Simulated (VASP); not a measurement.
Runs of VASP 6.6.1 on ThSiIr. Symmetry: P-6m2, No. 187, hexagonal system. The conventional cell has a = 4.228 Å, b = 4.228 Å, c = 4.149 Å, α = 90.00°, β = 90.00°, γ = 120.00°. Th (site symmetry -6m2) has 6 Si at 3.20 Å and 6 Ir at 3.20 Å as nearest neighbours. Around Ir (site symmetry -6m2) lie 3 Si at 2.44 Å. Si (site symmetry -6m2) has 3 Ir at 2.44 Å as nearest neighbours. The cell comes from a database or a generator and needn't be the stable form of this composition.

```csv
task,cell,k mesh,cutoff (eV),k mesh for the DOS,occupations for the DOS,mesh quality,gap on the mesh (eV),pressure (GPa)
single point,"P-6m2, 21.41 Å³/atom",6 × 6 × 4,520,-,-,coarse,none,-6.6
relaxation of shape and atoms at fixed volume,relaxed at fixed volume,6 × 6 × 4,600,-,-,coarse,none,-6.4
relaxation of shape and atoms at fixed volume,relaxed at fixed volume,8 × 8 × 8,600,-,-,not flagged,none,0.1
single point,"P-6m2, 22.54 Å³/atom",6 × 6 × 4,520,-,-,not flagged,none,(a)
```

Alike in all rows: level PBEsol; potentials or basis VASP PAW PBE potentials, release 64 (Th, Ir, Si); no spin polarisation; smearing gaussian 0.05 eV.

Question: Fill in the values left out.

Answer: (a) -10.9.

Caveats: some runs use coarse meshes; the PAW data sets were made with another functional, which shifts forces and pressure a little; spin-orbit coupling is left out, which moves the levels of the heavy elements.

A k mesh can miss the band edges, and the runs leave out spin-orbit coupling on Ir, Th.

A gap of «none» marks a metal or a gap under the smearing width.

Wall times with 3 atoms in the input: PBEsol single point (2 runs), 11 to 15 s each; PBEsol cell relaxation (2 runs), 23 to 99 s each. They ran on one MPI rank of Intel Xeon 6975P-C (Granite Rapids). Launch command: `mpirun -np 1 vasp_std > vasp.out`. Each time covers all that its run computed. The hosts were shared with other jobs, which can slow a run.
